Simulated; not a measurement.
LaAs in the zincblende structure, relaxed with r2SCAN in a PAW code. Space group F-43m (No. 216), cubic; conventional cell a = 6.800 Å, 39.31 Å³ an atom. La has 4 As at 2.94 Å; As has 4 La at 2.94 Å.

The axes x, y and z are those of this cell:
```yaml
crystal:
  lattice:
    - [0.00000, 3.40013, 3.40013]
    - [3.40013, 0.00000, 3.40013]
    - [3.40013, 3.40013, 0.00000]
  atoms:
    - { symbol: La, position: [0.00000, 0.00000, 0.00000] }
    - { symbol: As, position: [0.25000, 0.25000, 0.25000] }
```

Unstrained: PBE gives a direct gap of 1.444 eV at W. With r2SCAN the gap is 1.684 eV and direct, at W. With HSE06 the gap is 2.006 eV and direct, at W. Meshes: PBE 6×6×6, r2SCAN 6×6×6, HSE06 4×4×4. Strains are changes of length per length. After each strain the atoms were relaxed again with r2SCAN within the symmetry that the strain leaves, so tilts or polar shifts that break it weren't tested; points keep the names that they have in the unstrained zone. Values at 0 K without nuclear motion; spin polarisation is off, and the phase may be a hypothetical one.

(1) Estimate what uniaxial +1.92 % along [111], other directions held does to the gap.

(2) Estimate what uniaxial +5.77 % along z, other directions held does to the gap.

(3) Apply uniaxial +1.43 % along x, other directions held. How far does the gap move, against the unstrained cell?

(4) Order the strained cells by their HSE06 gap, smallest first.
A. uniaxial +1.43 % along x, other directions held
B. uniaxial +1.92 % along [111], other directions held
C. uniaxial +5.77 % along z, other directions held

Answers

(1) PBE: the gap goes from 1.444 to 1.456 eV (+0.012 eV); least and direct gap lie within 0.04 eV, so its kind isn't settled. r2SCAN: the gap goes from 1.684 to 1.696 eV (+0.012 eV); least and direct gap lie within 0.04 eV, so its kind isn't settled. HSE06: the gap goes from 2.006 to 2.021 eV (+0.015 eV); least and direct gap lie within 0.04 eV, so its kind isn't settled. The r2SCAN energy rises by 2.6 meV an atom.

(2) PBE: the gap goes from 1.444 to 1.383 eV (-0.061 eV); least and direct gap lie within 0.04 eV, so its kind isn't settled. r2SCAN: the gap goes from 1.684 to 1.628 eV (-0.056 eV); the edges go from W to (1/3, -1/2, -1/6). HSE06: the gap goes from 2.006 to 1.953 eV (-0.053 eV); the edges go from W to (0.323, -1/2, -0.177). The r2SCAN energy rises by 19.3 meV an atom.

(3) PBE: the gap goes from 1.444 to 1.433 eV (-0.011 eV); the edges go from W to (0.229, -1/2, -0.271). r2SCAN: the gap goes from 1.684 to 1.673 eV (-0.011 eV); the edges go from W to (0.229, -1/2, -0.271). HSE06: the gap goes from 2.006 to 1.997 eV (-0.009 eV); the edges go from W to (0.229, -1/2, -0.271). The r2SCAN energy rises by 1.2 meV an atom.

(4) C (1.95 eV), A (2.00 eV), B (2.02 eV).

The runs are scalar-relativistic, without spin-orbit coupling.

Where an edge lies off the special points, it is a point of the mesh or the k point where a search put PBE's edge or least direct gap, reused for the other functionals, whose own edges may lie a little apart.

Coordinates of k points refer to the reciprocal vectors of the primitive cell of the runs.

The meshes of the hybrids are coarse, so their gaps aren't converged to the digits shown.

Cost: 15 timed runs behind this (inputs of 2 atoms) needed 1.4 to 49 s of wall time each (median 4.3 s), on 2 to 4 threads of Arm Neoverse V1 (where recorded). Of these: PBE single point (3 runs), 1.4 to 1.5 s each on 4 threads; PBE band structure, 3.4 s on 2 threads; r2SCAN single point (4 runs), 2.9 to 4.3 s each on 2 to 4 threads; PBE relaxation, 11 s on 2 threads; r2SCAN relaxation, 11 s on 2 threads; HSE06 single point (4 runs), 29 to 49 s each on 2 to 4 threads. Launch command of the longest: `dft run input.yaml --threads 2 --pin off --max-ram 2211MiB --backend cpu --events-out ev --progress --plain --runs-dir out`. This isn't a like-for-like benchmark. Some hosts were shared, so the times are rough. The program was a development build.
